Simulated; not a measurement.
Trial structures of NaTlS₂

NaTlS₂ was placed in 8 structures, borrowed from other compounds or built from prototypes, and relaxed with PBEsol and then r2SCAN+rVV10 in a PAW code, symmetry kept. Energies are static, from a final single point; gaps are the least over its mesh and special points. Simulated, non-magnetic, generated structures, which need not be known phases.

```csv
start,ends in,volume (Å³/atom),"energy, r2SCAN+rVV10 (meV/atom)","gap, r2SCAN+rVV10 (eV)",shaken (PBEsol)
ordering on zincblende (d),P-4m2,28.97,250,metal,falls 169 meV
ordering on wurtzite (d),P3m1,27.90,109,metal,returns (8 atoms)
ordering on wurtzite,Pmc2_1,27.72,8,1.16,returns (8 atoms)
ordering on zincblende (b),P-4m2,27.50,20,1.08,returns (8 atoms)
ordering on zincblende (c),R3m,27.87,110,metal,falls 93 meV
ordering on wurtzite (b),Pmmn,26.41,63,0.32,falls 56 meV
ordering on zincblende,I-42d,26.80,0,1.41,returns (8 atoms)
ordering on wurtzite (c),P-3m1,27.52,97,1.42,returns (8 atoms)
```
Energies count from the lowest cell; the last column tells what a randomly displaced small cell does when relaxed without symmetry, which tests only the distortions that fit it.

Of the symmetric cells the lowest is the one started from ordering on zincblende, which ends in I-42d (No. 122), 8 meV an atom below the next (ordering on wurtzite). With PBEsol some shaken cells land within 15 meV an atom of the lowest symmetric one. Other structures, not tried here, could lie lower.

The falls are PBEsol's, in meV an atom on the shaken cell's own mesh; a cell that falls isn't a minimum, and its place in the table may change once it distorts.

The cells in order of energy (the first three):
- ordering on zincblende: I-42d, 26.80 Å³ an atom. Na has 4 S at 2.76 Å; S has 2 Tl at 2.53 Å and 2 Na at 2.76 Å; Tl has 4 S at 2.53 Å.
- ordering on wurtzite: Pmc2_1, 27.72 Å³ an atom. Na has 4 S at 2.70–2.75 Å; Tl has 4 S at 2.51–2.56 Å; S has 2 Tl at 2.56 Å and 2 Na at 2.74–2.75 Å; S has 2 Tl at 2.51–2.54 Å and 2 Na at 2.70 Å.
- ordering on zincblende (b): P-4m2, 27.50 Å³ an atom. Around Na lie 4 S at 2.71 Å; around S lie 2 Tl at 2.55 Å and 2 Na at 2.71 Å; around Tl lie 4 S at 2.55 Å.

The lowest symmetric cell:
```
CELL_PARAMETERS angstrom
-3.31870 3.31870 4.86752
3.31870 -3.31870 4.86752
3.31870 3.31870 -4.86752
ATOMIC_POSITIONS crystal
Na 0.00000 0.00000 0.00000
S 0.37500 0.40233 0.52733
Na 0.75000 0.25000 0.50000
S 0.15233 0.62500 0.02733
Tl 0.50000 0.50000 0.00000
S 0.87500 0.84767 0.47267
Tl 0.25000 0.75000 0.50000
S 0.59767 0.12500 0.97267
```

Spin-orbit coupling is left out; in compounds of Pb, Bi, Tl or Hg it can lower a gap by up to about 1 eV, split its edges or invert the bands.

Wall time of the runs with 4 to 8 atoms in the input: r2SCAN+rVV10 single point (8 runs), 17 to 87 s each; PBEsol relaxation (16 runs), 24 s to 16 min each; r2SCAN+rVV10 relaxation (8 runs), 87 s to 4.6 min each. They ran on 2 to 4 threads of various AMD EPYC, Arm Neoverse and Intel Xeon processors. Launch command of the longest: `dft run input.yaml --threads 2 --pin off --max-ram 2211MiB --backend cpu --events-out ev --progress --plain --runs-dir out`. Each time covers all that its run computed. The hosts were shared, and the program was a development build.
